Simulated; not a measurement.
**What DFT gives for LiTlN**

```
Tl Li N
1.0
     5.57289    0.00000    0.00000
     0.00000    5.84294    0.00000
     1.49455    0.00000    5.84616
Tl Li N
4 4 4
Direct
  0.68802 0.39152 0.39200
  0.81198 0.89152 0.10800
  0.31198 0.60848 0.60800
  0.18802 0.10848 0.89200
  0.23485 0.54156 0.08928
  0.26515 0.04156 0.41072
  0.76515 0.45844 0.91072
  0.73485 0.95844 0.58928
  0.95138 0.19521 0.19930
  0.54862 0.69521 0.30070
  0.04862 0.80479 0.80070
  0.45138 0.30479 0.69930
```

Level: PBEsol, no spin polarisation; 420 eV; 5×5×5 Γ-centred mesh; fermi-dirac occupations (width 0.1 eV); the program, fixed geometry.

(1) Is there a gap?

(2) What does the stress say?

(3) Is it stable against the elements?

(4) Describe some of the short contacts.

(5) Where is the largest force?

Origin: a known structure type with other elements, at an estimated volume, so it need not be a known compound. Caveats: many states at the Fermi level without spin polarisation, so a magnetic state may lie lower; atoms or cell far from equilibrium.

Results:

(1) It is a metal, with about 3.1 states/eV a cell as the mean within 0.25 eV of the Fermi level, mostly Tl p (40 %) and N p (26 %).

(2) The pressure is 28.3 GPa (compression positive), so with the atoms held at these fractions the cell would first expand; the forces are large, so a full relaxation may end otherwise. The principal stresses 4.0, 30.7, 50.2 GPa differ, so its shape would change too.

(3) 1.08 eV an atom against the elements' usual phases (free molecules for gases, crystals otherwise, with no correction for O₂ or N₂), so at this geometry it isn't bound against them. Relaxing would lower it.

(4) Tl–N at 1.99 Å: least valence density 0.91 e/Å³ and ELF 0.30 there. Li–N at 2.55 Å: least valence density 0.07 e/Å³ and ELF 0.03 there. Li–Tl at 2.84 Å: least valence density 0.07 e/Å³ and ELF 0.03 there. These are pseudo-fields; inside the PAW spheres they differ from the all-electron ones.

(5) The largest is on Tl1 (and as large on other atoms): 4.35 eV/Å, components (3.78, -1.42, -1.61). It makes 24° with the line to a nearest neighbour, N9 at 1.99 Å, pointing towards it.

The run behind this (12 atoms in its input) took 2.6 min (wall time) on one thread (processor not recorded). The program was a development build.
